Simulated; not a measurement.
**BaMgF4: the band gap up the ladder of functionals**

One table from this session's results is given with a row withheld; the runs are named, their logs left out.

Code: an electronic-structure code. PAW datasets, plane waves. Note: simulated data, non-magnetic, for a generated structure that need not be the stable one.

## The cell

The cell was relaxed beforehand with r2SCAN.

The symmetry is R-3m (No. 166, trigonal); a = 4.089 Å, c = 18.383 Å in the conventional setting, 14.79 Å³ an atom. Mg has 8 F at 1.96–2.41 Å; F has 1 Mg at 1.96 Å and 3 Ba at 2.60 Å; F has 3 Mg at 2.41 Å and 3 F at 2.54 Å and 1 Ba at 2.60 Å; Ba has 8 F at 2.60 Å.

The structure in full:

```cif
data_structure
_symmetry_space_group_name_H-M 'P 1'
_symmetry_Int_Tables_number 1
_cell_length_a 6.5668
_cell_length_b 6.5668
_cell_length_c 6.5668
_cell_angle_alpha 36.280
_cell_angle_beta 36.280
_cell_angle_gamma 36.280
_cell_volume 88.73
loop_
_atom_site_label
_atom_site_type_symbol
_atom_site_fract_x
_atom_site_fract_y
_atom_site_fract_z
_atom_site_occupancy
Mg1 Mg 0.00000 0.00000 0.00000 1
F1 F 0.10681 0.10681 0.10681 1
F2 F 0.35876 0.35876 0.35876 1
Ba1 Ba 0.50000 0.50000 0.50000 1
F3 F 0.64124 0.64124 0.64124 1
F4 F 0.89319 0.89319 0.89319 1
```

Set-up of the first run:

input.yaml

```yaml
crystal:
  lattice:
    - [2.0445330258, 1.1804116912, 6.1278039391]
    - [-2.0445330258, 1.1804116912, 6.1278039391]
    - [0.0, -2.3608233871, 6.1278039382]
  atoms:
    - { symbol: Mg, position: [0.0, 0.0, 0.0] }
    - { symbol: F, position: [0.1068140228, 0.1068140228, 0.1068140228] }
    - { symbol: F, position: [0.3587645138, 0.3587645138, 0.3587645138] }
    - { symbol: Ba, position: [0.5, 0.5, 0.5] }
    - { symbol: F, position: [0.6412354862, 0.6412354862, 0.6412354862] }
    - { symbol: F, position: [0.8931859772, 0.8931859772, 0.8931859772] }
kpoints:
  mp_grid: { grid: [8, 8, 8] }
  band_path:
    path:
      - [[0.0, 0.0, 0.0], [0.5, 0.5, 0.5], [0.8085952513924, 0.1914047486076, 0.5]]
      - [[0.5, -0.1914047486076, 0.1914047486076], [0.5, 1.1364888345e-16, -1.033881618846e-16], [0.0, 0.0, 0.0], [0.3457023743038, -0.3457023743038, 7.369491189235e-35]]
      - [[0.6542976256962, 9.401177226963e-17, 0.3457023743038], [0.5, 3.245596118621e-17, 0.5], [0.0, 0.0, 0.0]]
    npoints: 10
hamiltonian:
  xc: pbe
scf:
  occupations: { method: fermi_dirac, width: 0.02 }
  n_extra_bands: 5
output:
  forces: true
  stress: true
  eigenvalues: true
  write_density: true
  write_potential: true
  elf: true
  volumetric_format: npy
```

Launch:

```
$ dft run input.yaml --threads 4 --pin off --max-ram 6451MiB --backend cpu --events-out ev --progress --plain --runs-dir out
```

Among the steps run: PBE band path; Single point with r2SCAN; HSE06 at the same geometry; Single point with PBE+SOC; PBE0 at the same geometry.

One of the session's tables, all rows but one given; the rest of the session is left out.

| level | gap (eV) |
| --- | --- |
| PBE | 5.46 |
| r2SCAN | ? |
| HSE06 | 7.43 |
| PBE+SOC | 5.46 |
| PBE0 | 8.20 |

Q: Estimate the row for r2SCAN from the others.

As computed: gap (eV): 6.15. In the column «gap (eV)» it lies between PBE+SOC (5.46) and HSE06 (7.43).

Meshes: PBE 8×8×8, r2SCAN 8×8×8, HSE06 4×4×4, PBE+SOC 8×8×8, PBE0 4×4×4

The gap runs from 5.46 eV (PBE) to 8.20 eV (PBE0). Against HSE06, PBE is short by 1.97 eV, at 73 % of it, and r2SCAN 83 %. PBE0 lies 0.77 eV above HSE06, which differs from it by screening the long-range exchange.

To keep in mind: Warnings in the runs' records: stress scf threshold loose, stress exchange threshold loose.

Run times: 5 timed runs behind this (inputs of 6 atoms) needed 6.8 to 83 s of wall time each (median 25 s), on 4 threads of Intel Xeon Platinum 8259CL (Skylake/Cascade Lake). Among them: PBE band structure, 6.8 s; r2SCAN single point, 8.4 s; PBE0 single point, 75 s; HSE06 single point, 83 s. This isn't a like-for-like benchmark. The hosts were shared with other jobs. The program was a development build.
